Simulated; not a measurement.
# GaN: the cost of one run

Program: an electronic-structure code. Level of theory: DFT PBEsol, scalar-relativistic, plane waves, PAW, and further levels as typed in the inputs. These are calculated values, not measurements.

## 1. The starting structure

Symmetry: Pmc2_1, No. 26, orthorhombic system. The conventional cell has a = 3.190 Å, b = 29.734 Å, c = 5.190 Å, α = 90.00°, β = 90.00°, γ = 90.00°. Ga (site symmetry m) is surrounded by 3 N at 1.95 to 1.96 Å. N (site symmetry m) is surrounded by 3 Ga at 1.95 to 1.96 Å. Around Ga (site symmetry m) lie 4 N at 1.95 to 1.96 Å. N (site symmetry m) has 4 Ga at 1.95 to 1.96 Å as nearest neighbours. Only part of the 12 independent sites is listed.

Structure file:

```
CELL_PARAMETERS angstrom
3.19000 0.00000 0.00000
0.00000 5.19000 0.00000
0.00000 0.00000 29.73398
ATOMIC_POSITIONS crystal
Ga 0.00000 0.00000 0.25224
N 0.00000 0.37700 0.25224
Ga 0.50000 0.50000 0.28321
N 0.50000 0.87700 0.28321
Ga 0.50000 0.00000 0.34515
N 0.50000 0.37700 0.34515
Ga 0.00000 0.50000 0.37612
N 0.00000 0.87700 0.37612
Ga 0.00000 0.00000 0.43806
N 0.00000 0.37700 0.43806
Ga 0.50000 0.50000 0.46903
N 0.50000 0.87700 0.46903
Ga 0.50000 0.00000 0.53097
N 0.50000 0.37700 0.53097
Ga 0.00000 0.50000 0.56194
N 0.00000 0.87700 0.56194
Ga 0.00000 0.00000 0.62388
N 0.00000 0.37700 0.62388
Ga 0.50000 0.50000 0.65485
N 0.50000 0.87700 0.65485
Ga 0.50000 0.00000 0.71679
N 0.50000 0.37700 0.71679
Ga 0.00000 0.50000 0.74776
N 0.00000 0.87700 0.74776
```

## 2. Relaxing the atoms: Ga12N12 slab, no spin

Input file input.yaml:

```yaml
crystal:
  lattice:
    - [3.19, 0.0, 0.0]
    - [0.0, 5.19, 0.0]
    - [0.0, 0.0, 29.7339788697]
  atoms:
    - { symbol: Ga, position: [0.0, 0.0, 0.2522366762] }
    - { symbol: "N", position: [0.0, 0.377, 0.2522366762] }
    - { symbol: Ga, position: [0.5, 0.5, 0.2832070917] }
    - { symbol: "N", position: [0.5, 0.877, 0.2832070917] }
    - { symbol: Ga, position: [0.5, 0.0, 0.3451479226] }
    - { symbol: "N", position: [0.5, 0.377, 0.3451479226] }
    - { symbol: Ga, position: [0.0, 0.5, 0.3761183381] }
    - { symbol: "N", position: [0.0, 0.877, 0.3761183381] }
    - { symbol: Ga, position: [0.0, 0.0, 0.438059169] }
    - { symbol: "N", position: [0.0, 0.377, 0.438059169] }
    - { symbol: Ga, position: [0.5, 0.5, 0.4690295845] }
    - { symbol: "N", position: [0.5, 0.877, 0.4690295845] }
    - { symbol: Ga, position: [0.5, 0.0, 0.5309704155] }
    - { symbol: "N", position: [0.5, 0.377, 0.5309704155] }
    - { symbol: Ga, position: [0.0, 0.5, 0.561940831] }
    - { symbol: "N", position: [0.0, 0.877, 0.561940831] }
    - { symbol: Ga, position: [0.0, 0.0, 0.6238816619] }
    - { symbol: "N", position: [0.0, 0.377, 0.6238816619] }
    - { symbol: Ga, position: [0.5, 0.5, 0.6548520774] }
    - { symbol: "N", position: [0.5, 0.877, 0.6548520774] }
    - { symbol: Ga, position: [0.5, 0.0, 0.7167929083] }
    - { symbol: "N", position: [0.5, 0.377, 0.7167929083] }
    - { symbol: Ga, position: [0.0, 0.5, 0.7477633238] }
    - { symbol: "N", position: [0.0, 0.877, 0.7477633238] }
scf:
  occupations: { method: gaussian, width: 0.02 }
output:
  forces: true
  stress: false
  write_density: true
  write_potential: true
  elf: true
  volumetric_format: npy
kpoints:
  mp_grid: { grid: [8, 5, 1] }
hamiltonian:
  xc: pbesol
efield:
  axis: 3
  dipole_correction: true
relax:
  f_tol: 0.02
  max_steps: 120
```

The run is started by

```bash
dft run input.yaml --threads 4 --pin off --max-ram 11776MiB --backend cpu --events-out ev --progress --plain --runs-dir out
```

Q: Estimate wall time and peak memory on 4 threads of Intel Xeon Platinum 8259CL at 2.50GHz (Skylake/Cascade Lake), shared host.

About 3.4 min, with a peak of 2.1 GiB.
